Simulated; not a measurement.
All numbers below come from DFT PBE, scalar-relativistic, plane waves, PAW. Settings: cutoff 420 eV, Γ-centred meshes spaced at most about 0.3 Å⁻¹, and about 0.25 Å⁻¹ or finer for metals (2π included), Gaussian smearing. No spin polarisation.

Each guess is relaxed in cell and atoms at zero pressure, on a coarse mesh first where it starts far from rest and then on a converged one. The steps can't lower the symmetry of the start, but it can rise. Energies are static (0 K, no zero-point motion).

Two unrelaxed guesses for ZnSi2N2:

A.

```cif
data_structure
_symmetry_space_group_name_H-M 'I4/mmm'
_symmetry_Int_Tables_number 139
_cell_length_a 3.6708
_cell_length_b 3.6708
_cell_length_c 10.5483
_cell_angle_alpha 90.000
_cell_angle_beta 90.000
_cell_angle_gamma 90.000
_cell_volume 142.14
loop_
_atom_site_label
_atom_site_type_symbol
_atom_site_symmetry_multiplicity
_atom_site_Wyckoff_symbol
_atom_site_fract_x
_atom_site_fract_y
_atom_site_fract_z
_atom_site_occupancy
Zn1 Zn 2 a 0.00000 0.00000 0.00000 1
Si1 Si 4 d 0.00000 0.50000 0.25000 1
N1 N 4 e 0.00000 0.00000 0.31900 1
```

B.

```cif
data_structure
_symmetry_space_group_name_H-M 'I4/mmm'
_symmetry_Int_Tables_number 139
_cell_length_a 3.5403
_cell_length_b 3.5403
_cell_length_c 10.9529
_cell_angle_alpha 90.000
_cell_angle_beta 90.000
_cell_angle_gamma 90.000
_cell_volume 137.28
loop_
_atom_site_label
_atom_site_type_symbol
_atom_site_symmetry_multiplicity
_atom_site_Wyckoff_symbol
_atom_site_fract_x
_atom_site_fract_y
_atom_site_fract_z
_atom_site_occupancy
Zn1 Zn 2 a 0.00000 0.00000 0.00000 1
Si1 Si 4 e 0.50000 0.50000 0.15472 1
N1 N 4 e 0.50000 0.50000 0.35929 1
```

Question: Which guess leads to the lower structure, and by how much?

Answer: B ends lower, by 269 meV/atom. A: I4/mmm at 14.2 Å³/atom → I4/mmm at 13.8 Å³/atom; B: I4/mmm at 13.7 Å³/atom → I4/mmm at 11.2 Å³/atom. Counting N atoms around Si and Zn (those within 1.25 times the shortest such distance or 1.15 times the sum of covalent radii; the shortest distance is added where it is long for a bond), the end of A has Zn 2 from 2.6 Å, Si 4 and the end of B has Zn 2 from 2.9 Å, Si 5. End of A. Conventional cell: a = 3.732 Å, c = 9.916 Å. Zn is surrounded by 2 N at 2.58 Å; Si is surrounded by 4 N at 1.87 Å; N is surrounded by 4 Si at 1.87 Å and 1 Zn at 2.58 Å. End of B. Conventional cell: a = 2.746 Å, c = 14.814 Å. Zn has 4 Zn at 2.75 Å, 2 N at 2.88 Å and 8 Si at 3.22 Å; Si is surrounded by 5 N at 1.96–1.97 Å, 4 Si at 2.75 Å, 4 Si at 2.99 Å and 4 Zn at 3.22 Å; N is surrounded by 5 Si at 1.96–1.97 Å, 4 N at 2.55 Å, 4 N at 2.75 Å and 1 Zn at 2.88 Å.

Ends held by symmetry can be saddle points. Neither end is the lowest form computed: that has space group P-3m1 (No. 164) and lies 0.48 eV/atom below the better end. Even the lowest of the cells shown lies +0.16 eV/atom against the elements. Some structure types and database cells were kept out of the candidates from the start, so a known form may be missing.
